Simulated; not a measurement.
Hf2TiO6: computed properties

Theory: DFT PBE, scalar-relativistic, plane waves, PAW.

Settings: cutoff 420 eV, Γ-centred mesh 4×4×4 on the computed 9-atom cell, Gaussian smearing of 0.02 eV; no spin polarisation.

The structure is relaxed at this level of theory with its symmetry kept, and needn't be the ground state of this composition.

```cif
data_structure
_symmetry_space_group_name_H-M 'C2'
_symmetry_Int_Tables_number 5
_cell_length_a 10.3225
_cell_length_b 6.1151
_cell_length_c 6.6381
_cell_angle_alpha 90.000
_cell_angle_beta 90.308
_cell_angle_gamma 90.000
_cell_volume 419.01
loop_
_atom_site_label
_atom_site_type_symbol
_atom_site_symmetry_multiplicity
_atom_site_Wyckoff_symbol
_atom_site_fract_x
_atom_site_fract_y
_atom_site_fract_z
_atom_site_occupancy
Hf1 Hf 4 c 0.74809 0.25024 0.67150 1
Ti1 Ti 2 a 0.50000 0.99961 0.00000 1
O1 O 4 c 0.59902 0.16987 0.83691 1
O2 O 4 c 0.79050 0.00085 0.50067 1
O3 O 4 c 0.60590 0.82924 0.15389 1
```

| Quantity | Value |
| --- | --- |
| Space group | C2 (No. 5) |
| Volume per atom | 23.28 Å³ |
| Formation energy from the elements' standard states (uncorrected) | -3.144 eV/atom |
| Kohn–Sham band gap | 4.24 eV |
| Orbital (Löwdin) character of the top 1 eV of the valence band | O 2p 93 % |
| Orbital (Löwdin) character of the lowest 1 eV of the conduction band | Ti 3d 64 %, Hf 5d 16 %, O 2p 11 % |
| Bader charge by site (e) | Hf (2 in the cell) 2.56, Ti (1 in the cell) 2.21, O (2 in the cell) -1.20, O (2 in the cell) -1.27, O (2 in the cell) -1.20 |

Spin-orbit coupling is left out, which matters for the bands of heavy elements.

A magnetic start lost its moments in a first run, so spin was left out; other magnetic orders weren't tried.

The cell was found from a structure generator's guess, not taken from experiment. Kohn–Sham gaps at this level usually fall short of measured ones. Löwdin shares on free-atom orbitals overweight diffuse shells in the empty bands.

Wall times with 9 atoms in the input, where recorded: PBE cell relaxation, 50 s; PBE single point (2 runs), 1.8 to 3.4 min each. They ran on 4 threads of Intel Xeon at 2.5 GHz (Skylake/Cascade Lake). Launch command: `dft run input.yaml --threads 4 --pin off --max-ram 8192MiB --backend cpu --events-out ev --progress --plain --runs-dir out`. The times give a sense of scale, and aren't a controlled comparison. The hosts were shared, so the times are rough. The program was a development build.
